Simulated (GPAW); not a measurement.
Wanted: an ASE script for a GPAW 26.7.0 run.

* Task: relaxation of cell and atoms
* Functional: PBE
* Potentials or basis: GPAW PAW data sets (gpaw-data 1.2.1)
* Cutoff: 800 eV
* Basis: pw
* k mesh: 10 × 10 × 10
* Occupations: fermi-dirac, width 0.05 eV
* Spin: no spin polarisation
* Maxiter: 150
* Optimizer: FIRE
* Fmax: 0.02 eV/Å
* Max steps: 100
* Convergence: density=1e-05 forces=0.0001

The system is TiC.

```
Ti C
1.0
     3.04209    0.00000    0.00000
    -1.52104    2.63452    0.00000
     0.00000    0.00000    2.69797
Ti C
1 1
Direct
  0.00000 0.00000 0.50000
  0.33333 0.66667 0.00000
```

The cell was built by a generator and needn't be a form met in nature.

These files were run (other wordings do the same):

run.py

```python
from ase import Atoms
from ase.filters import FrechetCellFilter
from ase.io import write
from ase.optimize import FIRE
from gpaw import GPAW, PW

atoms = Atoms(['Ti', 'C'],
              cell=[[3.0420856234, 0.0, 0.0],
                    [-1.5210428117, 2.6345234303, 0.0],
                    [0.0, 0.0, 2.69797]],
              scaled_positions=[[0.0, 0.0, 0.5],
                                [0.3333333333, 0.6666666667, 0.0]],
              pbc=True)

calc = GPAW(mode=PW(800),
            xc='PBE',
            kpts={'size': (10, 10, 10), 'gamma': True},
            occupations={'name': 'fermi-dirac', 'width': 0.05},
            nbands=18,
            convergence={'density': 1e-05, 'forces': 0.0001},
            maxiter=150,
            txt='gpaw.txt')
atoms.calc = calc
opt = FIRE(FrechetCellFilter(atoms), trajectory='relax.traj', logfile='-')
done = opt.run(fmax=0.02, steps=100)
calc.write('gs.gpw')
write('result.traj', atoms)
print('Converged:', done)
print('Cell:', atoms.cell.cellpar().round(4))
print('Volume:', round(atoms.get_volume(), 4))
print(atoms.get_scaled_positions().round(5))
```

Potentials or basis: GPAW PAW data sets (gpaw-data 1.2.1), pw.

Command:

```console
$ OMP_NUM_THREADS=1 python run.py
```

Results of the run:

The relaxed volume is 10.83 Å³/atom. The relaxed cell is a = 3.044 Å, b = 3.044 Å, c = 2.699 Å, α = 90.00°, β = 90.00°, γ = 120.00°, the space group after relaxing (to 0.05 Å) is P-6m2 (No. 187) and the energy gained by relaxing is 0.1 meV/atom. The ionic steps are 3. The pressure after relaxing is 0.2 GPa. The band gap on the k mesh is none (metal or under the smearing width).

Caveat: the real-space grid changes only in steps as the cell moves.

Wall time 62 s on 1 thread of Arm Neoverse V1, on a shared host, peak memory 0.27 GiB.
